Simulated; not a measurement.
A relaxation of cell and atoms of an ordered 8-atom cell of Ga₂PN on the zincblende lattice (Pmn2_1) with the program, at the level r2SCAN. The starting cell comes from a relaxation with PBE.

```yaml
crystal:
  lattice:
    - [3.5490780162, 0.0, 0.0]
    - [0.0, 7.202980678, 0.0]
    - [0.0, 0.0, 4.9487145413]
  atoms:
    - { symbol: "N", position: [0.0, 0.3977883953, -0.0045493184] }
    - { symbol: Ga, position: [0.5, 0.4022285909, 0.2143508194] }
    - { symbol: "N", position: [0.5, 0.6022116047, 0.4954506816] }
    - { symbol: Ga, position: [0.0, 0.5977714091, 0.7143508194] }
    - { symbol: P, position: [0.0, 0.8632879303, -0.0030088362] }
    - { symbol: Ga, position: [0.5, 0.839822711, 0.2932073352] }
    - { symbol: P, position: [0.5, 0.1367120697, 0.4969911638] }
    - { symbol: Ga, position: [0.0, 0.160177289, 0.7932073352] }
kpoints:
  mp_grid: { grid: [6, 4, 6] }
hamiltonian:
  xc: r2scan
scf:
  occupations: { method: fermi_dirac, width: 0.02 }
relax:
  f_tol: 0.005
  cell: {}
output:
  write_density: true
  write_potential: true
  elf: true
  volumetric_format: npy
```

The trajectory has 6 recorded frames, each with positions in Å and forces in eV/Å. The last, and any step after a large change of cell, is solved on a basis re-selected at its cell; pressure is positive in compression.

Step 1: energy 0.0 meV/atom from step 1, largest force component 0.100 eV/Å, pressure -3.81 GPa
```xyz
8
Lattice="3.5491 0.0000 0.0000 0.0000 7.2030 0.0000 0.0000 0.0000 4.9487" Properties=species:S:1:pos:R:3:forces:R:3 pbc="T T T"
N     0.0000    2.8653   -0.0225    0.0000   -0.0201   -0.0816
Ga    1.7745    2.8972    1.0608    0.0000    0.0391    0.0479
N     1.7745    4.3377    2.4518    0.0000    0.0201   -0.0816
Ga    0.0000    4.3057    3.5351    0.0000   -0.0391    0.0479
P     0.0000    6.2182   -0.0149    0.0000   -0.0552    0.0995
Ga    1.7745    6.0492    1.4510    0.0000   -0.0536   -0.0659
P     1.7745    0.9847    2.4595    0.0000    0.0552    0.0995
Ga    0.0000    1.1538    3.9254    0.0000    0.0536   -0.0659
```

Step 2: energy -5.8 meV/atom from step 1, largest force component 0.045 eV/Å, pressure -1.10 GPa
```xyz
8
Lattice="3.5302 0.0000 0.0000 0.0000 7.1419 0.0000 0.0000 0.0000 4.9021" Properties=species:S:1:pos:R:3:forces:R:3 pbc="T T T"
N     0.0000    2.8428   -0.0201    0.0000   -0.0130   -0.0448
Ga    1.7651    2.8728    1.0470    0.0000    0.0349    0.0170
N     1.7651    4.2991    2.4309    0.0000    0.0130   -0.0448
Ga    0.0000    4.2691    3.4980    0.0000   -0.0349    0.0170
P     0.0000    6.1618   -0.0131    0.0000    0.0057    0.0239
Ga    1.7651    5.9989    1.4373    0.0000   -0.0311    0.0038
P     1.7651    0.9801    2.4379    0.0000   -0.0057    0.0239
Ga    0.0000    1.1430    3.8883    0.0000    0.0311    0.0038
```

Problem. How does the relaxation go on, and where does it end?

Solution.
Step 3: energy -6.3 meV/atom from step 1, largest force component 0.009 eV/Å, pressure +0.10 GPa
```xyz
8
Lattice="3.5117 0.0000 0.0000 0.0000 7.1306 0.0000 0.0000 0.0000 4.8880" Properties=species:S:1:pos:R:3:forces:R:3 pbc="T T T"
N     0.0000    2.8384   -0.0220    0.0000    0.0062    0.0041
Ga    1.7559    2.8692    1.0445    0.0000    0.0088   -0.0076
N     1.7559    4.2922    2.4220    0.0000   -0.0062    0.0041
Ga    0.0000    4.2614    3.4884    0.0000   -0.0088   -0.0076
P     0.0000    6.1528   -0.0144    0.0000   -0.0029    0.0004
Ga    1.7559    5.9890    1.4359    0.0000   -0.0084    0.0030
P     1.7559    0.9778    2.4295    0.0000    0.0029    0.0004
Ga    0.0000    1.1416    3.8799    0.0000    0.0084    0.0030
```

Step 4: energy -6.3 meV/atom from step 1, largest force component 0.004 eV/Å, pressure +0.02 GPa
```xyz
8
Lattice="3.5164 0.0000 0.0000 0.0000 7.1255 0.0000 0.0000 0.0000 4.8881" Properties=species:S:1:pos:R:3:forces:R:3 pbc="T T T"
N     0.0000    2.8374   -0.0212    0.0000   -0.0015   -0.0033
Ga    1.7582    2.8679    1.0430    0.0000   -0.0010    0.0034
N     1.7582    4.2882    2.4229    0.0000    0.0015   -0.0033
Ga    0.0000    4.2576    3.4871    0.0000    0.0010    0.0034
P     0.0000    6.1476   -0.0134    0.0000    0.0038   -0.0019
Ga    1.7582    5.9841    1.4357    0.0000    0.0023    0.0017
P     1.7582    0.9779    2.4306    0.0000   -0.0038   -0.0019
Ga    0.0000    1.1414    3.8798    0.0000   -0.0023    0.0017
```

Step 5: energy -6.3 meV/atom from step 1, largest force component 0.001 eV/Å, pressure 0.00 GPa
```xyz
8
Lattice="3.5159 0.0000 0.0000 0.0000 7.1275 0.0000 0.0000 0.0000 4.8881" Properties=species:S:1:pos:R:3:forces:R:3 pbc="T T T"
N     0.0000    2.8380   -0.0215    0.0000   -0.0001    0.0006
Ga    1.7579    2.8686    1.0434    0.0000    0.0003    0.0001
N     1.7579    4.2896    2.4225    0.0000    0.0001    0.0006
Ga    0.0000    4.2590    3.4874    0.0000   -0.0003    0.0001
P     0.0000    6.1497   -0.0136    0.0000    0.0001   -0.0005
Ga    1.7579    5.9859    1.4358    0.0000   -0.0003   -0.0002
P     1.7579    0.9778    2.4304    0.0000   -0.0001   -0.0005
Ga    0.0000    1.1416    3.8799    0.0000    0.0003   -0.0002
```

Step 6: energy -6.2 meV/atom from step 1, largest force component 0.001 eV/Å, pressure -0.01 GPa
```xyz
8
Lattice="3.5159 0.0000 0.0000 0.0000 7.1275 0.0000 0.0000 0.0000 4.8881" Properties=species:S:1:pos:R:3:forces:R:3 pbc="T T T"
N     0.0000    2.8380   -0.0215    0.0000   -0.0001    0.0006
Ga    1.7579    2.8686    1.0434    0.0000    0.0003    0.0001
N     1.7579    4.2896    2.4225    0.0000    0.0001    0.0006
Ga    0.0000    4.2590    3.4874    0.0000   -0.0003    0.0001
P     0.0000    6.1497   -0.0136    0.0000    0.0001   -0.0005
Ga    1.7579    5.9859    1.4358    0.0000   -0.0003   -0.0003
P     1.7579    0.9778    2.4304    0.0000   -0.0001   -0.0005
Ga    0.0000    1.1416    3.8799    0.0000    0.0003   -0.0003
```

The walk took 5 steps and changed the volume by -3.2 %. The last SCF, on a fresh basis, lies 6.2 meV an atom below the first. Final cell: the symmetry is Pmn2_1 (No. 31, orthorhombic); a = 3.516 Å, b = 7.128 Å, c = 4.888 Å in the conventional setting, 15.31 Å³ an atom. N has 4 Ga at 1.96–2.06 Å; Ga has 3 N at 1.98–2.06 Å and 1 P at 2.34 Å; P has 4 Ga at 2.28–2.34 Å; Ga has 1 N at 1.96 Å and 3 P at 2.28–2.34 Å.

Command: `dft run input.yaml --threads 4 --pin off --max-ram 6451MiB --backend cpu --events-out ev --progress --plain --runs-dir out`. It took 82 s on 4 threads of Arm Neoverse V2 (shared host); peak host memory 0.78 GiB.

Computed, not measured; no magnetism was allowed, and whether the structure is a known phase isn't checked.
